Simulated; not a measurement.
Theory: DFT PBE, scalar-relativistic, plane waves, PAW. Settings: cutoff 420 eV, Γ-centred meshes spaced at most about 0.3 Å⁻¹, and about 0.25 Å⁻¹ or finer for metals (2π included), Gaussian smearing. No spin polarisation in the final relaxations.

Temperature and zero-point effects are left out.

Two forms of Si were relaxed alike.

A.

```
CELL_PARAMETERS angstrom
2.64773 0.00000 0.00000
-1.32386 2.29300 0.00000
0.00000 0.00000 2.48736
ATOMIC_POSITIONS crystal
Si 0.00000 0.00000 0.00000
```

B.

```
CELL_PARAMETERS angstrom
8.06187 0.00000 0.00000
0.00000 3.66452 0.00000
0.00000 0.00000 4.74219
ATOMIC_POSITIONS crystal
Si 0.15784 0.75000 0.97938
Si 0.84216 0.25000 0.02062
Si 0.56714 0.25000 0.82669
Si 0.43286 0.75000 0.17331
Si 0.65784 0.75000 0.52062
Si 0.34216 0.25000 0.47938
Si 0.93286 0.75000 0.32669
Si 0.06714 0.25000 0.67331
```

Task: Which would you expect to be lower, and how large is the difference?

Result: A is lower, by 71 meV/atom. A has the simple hexagonal type, space group P6/mmm (No. 191), 15.1 Å³/atom and no gap on its mesh; B has space group Pnma (No. 62), 17.5 Å³/atom and no gap. Counting all near atoms (those within 1.25 times the shortest such distance or 1.15 times the sum of covalent radii; a plus sign parts nearer from farther groups; a slash parts the counts of unlike sites), A has Si 8 and B has Si 4/4+2. The denser one is the lower, and pressure would at first widen the difference. In A, around Si lie 2 Si at 2.49 Å and 6 Si at 2.65 Å. In B, Si on its first site is surrounded by 4 Si at 2.40–2.45 Å; around Si on its second site lie 4 Si at 2.40–2.45 Å and 2 Si at 2.69 Å. Both come from invented guesses. The part of the Crystallography Open Database at hand lists Si in space groups No. 64, 74, 164, 191, 194 and others; sharing a group (P6/mmm) doesn't make a cell the listed structure.

Cells relaxed within their symmetry can be saddle points.

Of two of the runs behind this (PBE cell relaxation), the shorter needed 33 s of wall time and the longer 2.6 min, on one thread of Arm Neoverse V1. Launch command: `dft run input.yaml --threads 1 --pin off --max-ram 2560MiB --backend cpu --events-out ev --progress --plain --runs-dir out`. The hosts were shared with other jobs. The program was a development build.
